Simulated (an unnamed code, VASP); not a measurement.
**C215N (N_C): VASP beside the unnamed code**

Wanted: the spread between two codes on one cell, functional and k mesh. The cell is taken from a series of runs on this material, whose earlier steps may have relaxed, scaled, displaced or heated it; both programs get it as it stands.

Main program and level: unnamed code; plane waves, with VASP 6.6.1 beside it; LDA.

## (1) Starting point

The cell holds 216 atoms: 215 C and 1 N. Its edges and angles: a = 10.595 Å, b = 10.595 Å, c = 10.595 Å, α = 90.0°, β = 90.0°, γ = 90.0°. It derives from C (C (Fd-3m)). Nearest the centre at fractional (0.417, 0.417, 0.417): N216 at 0.35 Å, C107 at 1.52 Å, C105 at 1.52 Å, C106 at 1.52 Å, C108 at 1.90 Å, C88 at 2.46 Å, C110 at 2.46 Å, C78 at 2.46 Å. The cell carries charge +1.

## (2) VASP: single point, LDA

With cell and atoms fixed, the geometry can't cause a difference; cores, projectors, grids and the points listed under the comparison can.

Lines of VASP's logs that name or quote its potential files are left out.

Contents of INCAR:

```
SYSTEM = C215N
PREC = Accurate
ENCUT = 520
EDIFF = 1E-06
NELM = 120
ISMEAR = -1
SIGMA = 0.01
LREAL = Auto
ALGO = Normal
GGA = PW92
NELECT = 864
NBANDS = 583
LORBIT = 11
LWAVE = .FALSE.
LCHARG = .FALSE.
ISIF = 2
LASPH = .TRUE.
GGA_COMPAT = .FALSE.
EFERMI = MIDGAP
```

Contents of POSCAR:

```
C215N
1.0
   10.5951881554      0.0000000000      0.0000000000
    0.0000000000     10.5951881554      0.0000000000
    0.0000000000      0.0000000000     10.5951881554
C N
215 1
Direct
    0.9997564852      0.0000462179      0.0002475906
    0.9996621695      0.1667873404      0.1670316611
[... 9 atom lines left out ...]
    0.1645837046      0.1648744415      0.3342695561
[... 3 atom lines left out ...]
    0.2461476258      0.2464383050      0.4179945458
[... 10 atom lines left out ...]
    0.1673880489      0.3333358736      0.1683341412
[... 3 atom lines left out ...]
    0.2513970786      0.4169589520      0.2527873881
[... 3 atom lines left out ...]
    0.1643166613      0.3319579976      0.5014719017
    0.1666838055      0.4995041532      0.3339292869
    0.0824978510      0.4161262613      0.4173046891
[... 1 atom line left out ...]
    0.2461491617      0.4154389300      0.5869929024
    0.2513974628      0.5806433482      0.4164705289
[... 3 atom lines left out ...]
    0.1645865752      0.4991606990      0.6685590242
[... 14 atom lines left out ...]
    0.1673910554      0.6650956274      0.5000991152
[... 14 atom lines left out ...]
    0.3330432450      0.1676771670      0.1683354801
[... 3 atom lines left out ...]
    0.4166695654      0.2516784993      0.2527855309
[... 3 atom lines left out ...]
    0.3316703849      0.1646082140      0.5014713769
[... 1 atom line left out ...]
    0.4992149872      0.1669735887      0.3339269024
    0.4158357143      0.0827852277      0.4173053293
    0.4151453996      0.2464453192      0.5869883638
[... 1 atom line left out ...]
    0.5803538025      0.2516885344      0.4164672950
[... 3 atom lines left out ...]
    0.4988727516      0.1648752672      0.6685559933
[... 5 atom lines left out ...]
    0.3348101479      0.5002278751      0.1679813098
    0.4999430136      0.3350962319      0.1679787179
[... 1 atom line left out ...]
    0.4167717388      0.4170589837      0.0840191513
    0.4204501270      0.5861525581      0.2472830364
    0.5858618645      0.4207365936      0.2472822046
[... 1 atom line left out ...]
    0.3305430130      0.3308228760      0.3404108778
    0.3305528827      0.4930191784      0.5026057495
    0.4927211801      0.3308470203      0.5025982087
    0.5198367260      0.5201197795      0.3133154204
    0.4166724686      0.5806527046      0.5817561322
    0.5803584621      0.4169676263      0.5817525635
    0.5858643585      0.5861560731      0.4126950207
    0.3316717442      0.3319615669      0.6688244087
[... 2 atom lines left out ...]
    0.4992129186      0.4995043259      0.6664600865
    0.4158355613      0.4161279107      0.7506460148
[... 11 atom lines left out ...]
    0.3348133413      0.6654500312      0.3332006664
[... 1 atom line left out ...]
    0.4999438858      0.6654536665      0.4983330314
[... 1 atom line left out ...]
    0.4167708255      0.7494139500      0.4163755694
[... 3 atom lines left out ...]
    0.3330450751      0.6651008209      0.6657587804
[... 16 atom lines left out ...]
    0.6648091818      0.1676809629      0.5000962256
[... 15 atom lines left out ...]
    0.6699250280      0.5006598640      0.1632192587
[... 6 atom lines left out ...]
    0.6651624889      0.3351014351      0.3332021641
    0.6651656625      0.5002338230      0.4983348900
[... 2 atom lines left out ...]
    0.7491231345      0.4170625526      0.4163742524
[... 3 atom lines left out ...]
    0.6648080275      0.3333344988      0.6657574829
[... 31 atom lines left out ...]
    0.3972936120      0.3975870694      0.4358429686
```

Contents of KPOINTS:

```
Automatic mesh
0
Gamma
1 1 1
0 0 0
```

PAW data sets: C and N (LDA family, release 64).

The run is started by

```bash
> export OMP_NUM_THREADS=3
> mpirun -np 1 vasp_gam
```

Numbers of over 12 decimals in the logs are rounded to 6 here.

The program printed:

```text
[banner, memory and clock lines left out]
running    1 mpi-ranks, on    1 nodes
[...]
Offloading initialized ...    1 GPUs detected
[...]
|                                                                             |
|               ----> ADVICE to this user running VASP <----                  |
|                                                                             |
|     You enforced a specific xc type in the INCAR file but a different       |
|     [... a line on the potential file left out ...]
|     I HOPE YOU KNOW WHAT YOU ARE DOING!                                     |
|                                                                             |

 LDA part: xc-table for (Slater(with rela. corr.)+PW92), standard interpolation
 POSCAR, INCAR and KPOINTS ok, starting setup
[...]
entering main loop
       N       E                     dE             d eps       ncg     rms          rms(c)
DAV:   1     0.598875147308E+04    0.59888E+04   -0.53099E+05  1166   0.155E+03
DAV:   2    -0.168424890317E+04   -0.76730E+04   -0.71800E+04  1517   0.357E+02
DAV:   3    -0.227319286229E+04   -0.58894E+03   -0.58197E+03  1452   0.935E+01
DAV:   4    -0.228782621674E+04   -0.14633E+02   -0.14551E+02  1444   0.161E+01
DAV:   5    -0.228826116828E+04   -0.43495E+00   -0.43388E+00  1468   0.244E+00BRMIX: very serious problems
 the old and the new charge density differ
 old charge density:   865.00000 new  864.00000
    0.617E+01
DAV:   6    -0.221825813680E+04    0.70003E+02   -0.51018E+01  1372   0.864E+00    0.358E+01
DAV:   7    -0.219403809189E+04    0.24220E+02   -0.65392E+01  1332   0.981E+00    0.762E+00
DAV:   8    -0.219402072917E+04    0.17363E-01   -0.27709E+00  1484   0.252E+00    0.221E+00
DAV:   9    -0.219397407896E+04    0.46650E-01   -0.22439E-01  1460   0.778E-01    0.710E-01
[...]
DAV:  15    -0.219396576890E+04    0.49933E-05   -0.29396E-05  1428   0.738E-03    0.218E-02
DAV:  16    -0.219396576543E+04    0.34678E-05   -0.10084E-05  1428   0.503E-03    0.104E-02
DAV:  17    -0.219396576544E+04   -0.11133E-07   -0.72686E-06  1292   0.309E-03
   1 F= -.21939658E+04 E0= -.21939658E+04  d E =-.629206E-16
```

Parts of OUTCAR (step 2):

```text
  FREE ENERGIE OF THE ION-ELECTRON SYSTEM (eV)
  ---------------------------------------------------
  free  energy   TOTEN  =     -2193.9657654387 eV

  energy  without entropy=    -2193.9657654387  energy(sigma->0) =    -2193.96576544
```

The run ends at a pressure of -0.17 GPa, with forces up to 5.9 eV/Å.

(Part 1 of 2 ends here.)

[Lines on the potential files, build, host, timing and source positions are cut from VASP's logs without a mark.]

[Logs are printed without paths, hosts, clocks, repeated set-up lines and the standing remarks that a program may print on its own settings, such as how far it seeks lower states.]

[Hosts, paths, dates, database ids (printed as entryN), source tags and the programs' standing remarks are cut or masked in the printed files.]

[VASP runs that did not converge can be left out without a line of their own.]
